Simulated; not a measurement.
Level of theory: DFT PBE, scalar-relativistic, plane waves, PAW. Settings: cutoff 420 eV, Γ-centred meshes spaced at most about 0.3 Å⁻¹, and about 0.25 Å⁻¹ or finer for metals (2π included), Gaussian smearing. No spin polarisation.

These are static total energies at zero pressure.

**Question.** Which of these relaxed structures of Zn2GeN3 is the lowest in energy?
A.

```cif
data_structure
_symmetry_space_group_name_H-M 'R-3m:H'
_symmetry_Int_Tables_number 166
_cell_length_a 5.4531
_cell_length_b 5.4531
_cell_length_c 7.8224
_cell_angle_alpha 90.000
_cell_angle_beta 90.000
_cell_angle_gamma 120.000
_cell_volume 201.45
loop_
_atom_site_label
_atom_site_type_symbol
_atom_site_symmetry_multiplicity
_atom_site_Wyckoff_symbol
_atom_site_fract_x
_atom_site_fract_y
_atom_site_fract_z
_atom_site_occupancy
Zn1 Zn 6 c 0.33333 0.66667 0.50883 1
Ge1 Ge 3 b 0.33333 0.66667 0.16667 1
N1 N 9 e 0.50000 0.50000 0.00000 1
```

B.

```cif
data_structure
_symmetry_space_group_name_H-M 'Cmmm'
_symmetry_Int_Tables_number 65
_cell_length_a 4.3379
_cell_length_b 9.5668
_cell_length_c 3.0719
_cell_angle_alpha 90.000
_cell_angle_beta 90.000
_cell_angle_gamma 90.000
_cell_volume 127.48
loop_
_atom_site_label
_atom_site_type_symbol
_atom_site_symmetry_multiplicity
_atom_site_Wyckoff_symbol
_atom_site_fract_x
_atom_site_fract_y
_atom_site_fract_z
_atom_site_occupancy
Zn1 Zn 4 j 0.00000 0.34794 0.50000 1
Ge1 Ge 2 a 0.00000 0.00000 0.00000 1
N1 N 2 b 0.50000 0.00000 0.00000 1
N2 N 4 j 0.00000 0.13695 0.50000 1
```

**Answer.** B. The other, A, lies 0.62 eV/atom higher. Forms: B Cmmm; A R-3m. Counting N atoms around Ge and Zn (those within 1.25 times the shortest such distance or 1.15 times the sum of covalent radii): B has Zn 5, Ge 6; A has Zn 3, Ge 6. Both come from invented guesses. Shaken at random and relaxed again, B falls into a cell with space group Amm2 (No. 38), 109 meV/atom lower and the lowest form computed, so it is a saddle point or a shallow minimum. Even the lowest of the cells shown lies +0.38 eV/atom against the elements.

In Cmmm, R-3m an odd number of electrons in the primitive cell allows no gap without spin; a larger cell or a magnetic state could open one. Cells without such a test can be saddle points. Some candidate types were left out of the draw beforehand, so a known form may be missing.
